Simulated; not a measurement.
**BaCe7O16: frames of a relaxation, Ba_Ce, charge +0, atoms relaxed at the host's cell**

Computed with a plane-wave PAW code (scalar-relativistic, PAW set soft_2): r2SCAN, no spin polarisation, 500 eV cutoff, k-mesh 2×2×2.

Positions in Å and forces in eV/Å; free energies count from the last frame.

```
24
Lattice="0.000 5.437 -5.437 5.437 5.437 0.000 5.437 0.000 -5.437" Properties=species:S:1:pos:R:3:forces:R:3 pbc="T T T" step=1 dE=1.663eV
Ba    2.743   -0.006   -2.745   -0.625    0.212    1.221
Ce    5.437    2.719   -2.719    0.079    0.100    0.130
Ce    2.719    2.719   -5.437   -0.064   -0.038   -0.104
Ce    5.437    5.437   -5.437    0.164   -0.058    0.002
Ce    5.437    0.000   -5.437   -0.038    0.081   -0.215
Ce    8.156    2.719   -5.437   -0.119    0.025   -0.086
Ce    5.437    2.719   -8.156    0.021   -0.107    0.074
Ce    8.156    5.437   -8.156    0.010    0.012    0.081
O     4.078    4.078   -4.078   -0.007   -0.094   -0.021
O     6.829    6.762   -4.117   -1.381    1.461   -1.076
O     4.123    6.793   -6.759    0.681    1.090    0.888
O     6.781    9.537   -6.824   -0.806   -0.947    1.163
O     6.797    4.078   -6.797    0.098   -0.032   -0.052
O     9.516    6.797   -6.797   -0.054   -0.077    0.251
O     6.797    6.797   -9.516   -0.177   -0.045   -0.167
O     9.461    9.558   -9.516    1.754   -1.520   -1.496
O     1.304    1.376   -1.392   -0.594    0.830    1.110
O     4.078    4.078   -1.359    0.061   -0.030    0.097
O     1.359    4.078   -4.078   -0.184   -0.060   -0.160
O     4.078    6.797   -4.078    0.022    0.170    0.110
O     4.030    1.363   -4.019    1.536    1.218   -1.472
O     6.811    4.076   -4.082   -1.335   -1.380   -1.183
O     4.106    4.041   -6.799    0.841   -0.970    1.019
O     6.797    6.797   -6.797    0.115    0.161   -0.112
```

```
24
Lattice="0.000 5.437 -5.437 5.437 5.437 0.000 5.437 0.000 -5.437" Properties=species:S:1:pos:R:3:forces:R:3 pbc="T T T" step=2 dE=0.259eV
Ba    2.727   -0.004   -2.741   -0.071    0.030    0.297
Ce    5.441    2.724   -2.708   -0.066   -0.099   -0.138
Ce    2.715    2.719   -5.440    0.036    0.017    0.070
Ce    5.442    5.443   -5.443   -0.037   -0.068    0.036
Ce    5.440    0.001   -5.456   -0.117   -0.009    0.297
Ce    8.151    2.719   -5.440    0.066   -0.001    0.061
Ce    5.440    2.709   -8.132   -0.076    0.158   -0.329
Ce    8.155    5.437   -8.159   -0.062    0.000   -0.028
O     4.078    4.072   -4.080   -0.383    0.483    0.376
O     6.711    6.890   -4.196   -0.201    0.039    0.016
O     4.185    6.895   -6.681    0.020   -0.007    0.002
O     6.717    9.453   -6.722   -0.125   -0.210    0.124
O     6.809    4.080   -6.802    0.325    0.444   -0.375
O     9.504    6.786   -6.775   -0.278   -0.344   -0.422
O     6.780    6.790   -9.529    0.449   -0.354    0.380
O     9.591    9.450   -9.612    0.193   -0.319   -0.098
O     1.255    1.453   -1.283    0.044    0.065    0.072
O     4.078    4.077   -1.354   -0.316    0.314   -0.452
O     1.339    4.073   -4.089    0.445    0.326    0.407
O     4.079    6.812   -4.065   -0.380   -0.465    0.402
O     4.143    1.438   -4.129    0.292    0.281   -0.317
O     6.700    3.964   -4.180   -0.113    0.039   -0.092
O     4.179    3.960   -6.705    0.093    0.090    0.085
O     6.810    6.810   -6.810    0.263   -0.410   -0.373
```

```
24
Lattice="0.000 5.437 -5.437 5.437 5.437 0.000 5.437 0.000 -5.437" Properties=species:S:1:pos:R:3:forces:R:3 pbc="T T T" step=4 dE=0.000eV
Ba    2.717    0.000   -2.720    0.001    0.000   -0.002
Ce    5.436    2.719   -2.720    0.000    0.000    0.001
Ce    2.718    2.719   -5.439   -0.001   -0.001   -0.001
Ce    5.436    5.437   -5.439    0.000    0.001    0.000
Ce    5.436    0.000   -5.439    0.000   -0.001   -0.001
Ce    8.155    2.719   -5.439    0.000    0.000   -0.001
Ce    5.436    2.719   -8.158    0.000    0.000    0.001
Ce    8.155    5.438   -8.158    0.000    0.000    0.002
O     4.046    4.109   -4.050   -0.004    0.004    0.005
O     6.681    6.911   -4.195   -0.008    0.010   -0.007
O     4.192    6.911   -6.683    0.009    0.010    0.007
O     6.680    9.401   -6.683   -0.007   -0.006    0.007
O     6.826    4.109   -6.828    0.003    0.003   -0.005
O     9.484    6.766   -6.828   -0.004   -0.003   -0.007
O     6.826    6.766   -9.487    0.005   -0.003    0.006
O     9.629    9.401   -9.633    0.007   -0.006   -0.007
O     1.243    1.475   -1.246   -0.009    0.007    0.010
O     4.047    4.108   -1.391   -0.006    0.007   -0.006
O     1.388    4.108   -4.049    0.007    0.007    0.005
O     4.047    6.768   -4.049   -0.006   -0.008    0.004
O     4.192    1.475   -4.194    0.007    0.006   -0.008
O     6.680    3.963   -4.194   -0.009   -0.010   -0.009
O     4.192    3.963   -6.684    0.009   -0.010    0.010
O     6.826    6.768   -6.829    0.005   -0.008   -0.005
```

Caveats: a carrier lies in a band of the host or at its edge, so the energy may hold band filling.

Run times: 5 timed runs behind this took 5.3 to 91 s of wall time each (median 15 s), on 8 threads of Intel Xeon at 2.7 GHz. For example: r2SCAN cell relaxation (3 atoms), 10 s; r2SCAN single point (24 atoms), 15 s; r2SCAN phonon run, 40 s; r2SCAN relaxation (24 atoms), 91 s. Launch command: `dft run input.yaml --threads 8 --pin off --max-ram 14336MiB --backend cpu --events-out ev --progress --plain --runs-dir out`. This isn't a like-for-like benchmark. The machines were shared with other jobs. The program was a development build.
